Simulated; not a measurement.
## Structure search for ZrHF3

Method: DFT PBE, scalar-relativistic, plane waves, PAW. All cells share a 420 eV cutoff and Γ-centred k meshes spaced at most about 0.3 Å⁻¹ (about 0.25 or finer for metals, 2π included). Spin is collinear in cells that carry moments; the others ran without spin or lost their moments.

Formation energies are uncorrected and refer to the elements' standard structures at the same level (F₂, H₂ as molecules).

These are static total energies at zero pressure. Only the structures computed here compete, so a lower one can exist. No dispersion correction is applied, so the spacing and binding between layers, chains or molecules are poorly described (P4mm), and this can change margins and order among such cells. Kohn–Sham gaps at this level usually fall short of measured ones. With hydrogen, zero-point motion can shift formation energies by some tens of meV/atom. Another magnetic order may lie lower.

Invented guesses were relaxed alike, and ends that match in structure, energy and magnetic state were merged. ΔE counts from the first row. Coordination counts F or H atoms around Zr (for each partner element, those within 1.25 times its shortest distance or 1.15 times the sum of covalent radii, where it is the nearest in units of that sum or under 1.3; a plus sign parts groups by distance over the sum of covalent radii). The ends were matched against large subsets of the Crystallography Open Database and the Materials Project, so a missing match doesn't prove that a structure is unreported.

```
#          reached from               type and space group  atoms  Å³/atom  coordination  ΔE (meV/atom)  gap on mesh (eV)           moments  in databases                               checks
1     CsClO3 type (R3m)                      R3m (No. 160)      5     13.4          Zr 7              0              3.09              none      no match  no imaginary mode on a 2×2×2 q mesh
2     VPbO3 type (P4mm)                      P4mm (No. 99)      5     14.3        Zr 5+4            200              3.07              none      no match                                    -
3   LaTiO3 type (Pm-3m)  cubic perovskite, Pm-3m (No. 221)      5     14.3          Zr 6            430              0.00  parallel, 0.4 μB      no match                                    -
4  LaCuO3 type (P4/mmm)                   P4/mmm (No. 123)      5      9.3         Zr 12           1276              0.00              none      no match                                    -
5   NaNiH3 type (Pm-3m)  cubic perovskite, Pm-3m (No. 221)      5      9.3         Zr 12           1287              0.00  parallel, 0.7 μB      no match                                    -
```

The lowest: Space group R3m (No. 160), trigonal, a = 6.322 Å, c = 5.824 Å. Around Zr lie 1 H at 1.84 Å and 6 F at 2.08–2.16 Å; H has 1 Zr at 1.84 Å and 3 F at 2.39 Å; F has 2 Zr at 2.08–2.16 Å and 1 H at 2.39 Å. Its energy over the elements is −2.734 eV/atom. Whether it is stable depends on the other phases of the system, which aren't compared here. An observed structure of this formula, if there is one, may be missing.

Space group R3m:H (No. 160). a = 6.322 Å, b = 6.322 Å, c = 5.824 Å, α = 90.00°, β = 90.00°, γ = 120.00°
```
atom  site  symmetry       x       y       z
  Zr    3a        3m  0.0000  0.0000  0.6128
   H    3a        3m  0.0000  0.0000  0.9280
   F    9b        .m  0.1500  0.8500  0.3727
```

The second: Space group P4mm (No. 99), tetragonal, a = 3.563 Å, c = 5.622 Å. Around Zr lie 1 F at 1.89 Å, 4 F at 2.08 Å and 4 H at 2.61 Å; H has 4 F at 2.50 Å, 4 Zr at 2.61 Å and 4 F at 2.80 Å; F on a site of symmetry 2mm is surrounded by 2 Zr at 2.08 Å, 2 H at 2.50 Å and 4 F at 2.52 Å; F on a site of symmetry 4mm has 1 Zr at 1.89 Å and 4 H at 2.80 Å. Counting F or H atoms around Zr, the first has Zr 7 and the second has Zr 5+4. Shaken at random and relaxed again, row 1 came back. Cells without such a test can be saddle points.

```xyz
5
Lattice="3.5626 0.0000 0.0000 0.0000 3.5626 0.0000 0.0000 0.0000 5.6215" Properties=species:S:1:pos:R:3 pbc="T T T"
Zr    0.0000    0.0000    0.6910
H     1.7813    1.7813    1.3703
F     1.7813    0.0000    5.2380
F     0.0000    1.7813    5.2380
F     0.0000    0.0000    2.5847
```

Some structure types and database cells were kept out of the candidates from the start, so a known form may be missing.
